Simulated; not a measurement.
**GaAs (wurtzite) under strain**

GaAs (wurtzite), relaxed with r2SCAN. Space group P6_3mc (No. 186), hexagonal; conventional cell a = 3.994 Å, c = 6.585 Å, 22.75 Å³ an atom. Ga is surrounded by 4 As at 2.45–2.46 Å; As is surrounded by 4 Ga at 2.45–2.46 Å.

The axes x, y and z are those of this cell:
```yaml
crystal:
  lattice:
    - [3.99439, 0.00000, 0.00000]
    - [-1.99720, 3.45925, 0.00000]
    - [0.00000, 0.00000, 6.58457]
  atoms:
    - { symbol: Ga, position: [0.33333, 0.66667, 0.00059] }
    - { symbol: Ga, position: [0.66667, 0.33333, 0.50059] }
    - { symbol: As, position: [0.33333, 0.66667, 0.37441] }
    - { symbol: As, position: [0.66667, 0.33333, 0.87441] }
```

Unstrained: The PBE gap is direct at Γ: 0.467 eV. r2SCAN gives a direct gap of 0.967 eV at Γ. With HSE06 the gap is 1.354 eV and direct, at Γ. Meshes: PBE 12×12×4, r2SCAN 12×12×4, HSE06 6×6×4. Strains are changes of length per length, and xy shears are angles. After each strain the atoms were relaxed again with r2SCAN within the symmetry that the strain leaves, so tilts or polar shifts that break it weren't tested; points keep the names that they have in the unstrained zone. No spin polarisation and no zero-point or thermal motion; the cell was built from a prototype and may be hypothetical.

Changes of the least gap in eV (an overlap counts as a negative gap):

| strain | volume change (%) | space group | PBE | r2SCAN | HSE06 | energy rise, r2SCAN (meV/atom) |
| --- | --- | --- | --- | --- | --- | --- |
| uniaxial +2.5 % along z | +2.5 | P6_3mc | -0.271 | -0.308 | -0.322 | 6.8 |
| xy shear, engineering strain (angle) +3.0 % | 0.0 | P2_1 | -0.102 | -0.107 | -0.108 | 3.1 |
| uniaxial -3.0 % along x | -3.0 | Cmc2_1 | +0.030 | +0.032 | +0.042 | 9.5 |
| isotropic -1.5 % on every length | -4.4 | P6_3mc | +0.344 | +0.232 | +0.205 | 11.0 |

Uniaxial +2.5 % along z, other directions held. HSE06: the gap goes from 1.354 to 1.032 eV (-0.322 eV); with r2SCAN the top three valence levels at Γ, grouped 2+1 from the top over 191 meV, become 2+1 over 354 meV. Stress change with r2SCAN, compression positive: xx -0.60, yy -0.60, zz -3.84 GPa.

Xy shear, engineering strain (angle) +3.0 %. HSE06: the gap goes from 1.354 to 1.246 eV (-0.108 eV); with r2SCAN the top three valence levels at Γ, grouped 2+1 from the top over 191 meV, become 1+1+1 over 288 meV. Stress change with r2SCAN, compression positive: xx 0.00, yy +0.08, zz -0.03, xy -1.44 GPa.

Uniaxial -3.0 % along x, other directions held. HSE06: the gap goes from 1.354 to 1.396 eV (+0.042 eV); with r2SCAN the top three valence levels at Γ, grouped 2+1 from the top over 191 meV, become 1+1+1 over 445 meV. Stress change with r2SCAN, compression positive: xx +4.62, yy +1.47, zz +0.90 GPa.

Isotropic -1.5 % on every length. HSE06: the gap goes from 1.354 to 1.559 eV (+0.205 eV); with r2SCAN the top three valence levels at Γ, grouped 2+1 from the top over 191 meV, become 2+1 over 208 meV. Stress change with r2SCAN, compression positive: xx +3.59, yy +3.59, zz +3.69 GPa. For HSE06, dE_g/d ln V = -4.5 eV over this step.

Spin-orbit coupling is left out.

The meshes of the hybrids are coarse, so their gaps aren't converged to the digits shown.

The splittings at Γ are without spin-orbit coupling, which regroups them where it is of like size or larger.

Wall time of the runs with 4 atoms in the input: PBE single point (5 runs), 4 to 14 s each; r2SCAN single point (5 runs), 9.8 to 41 s each; HSE06 single point (5 runs), 89 s to 2.4 min each. They ran on 4 threads of Arm Neoverse V2. Launch command: `dft run input.yaml --threads 4 --pin off --max-ram 4608MiB --backend cpu --events-out ev --progress --plain --runs-dir out`. This isn't a like-for-like benchmark. The hosts were shared, and the program was a development build.
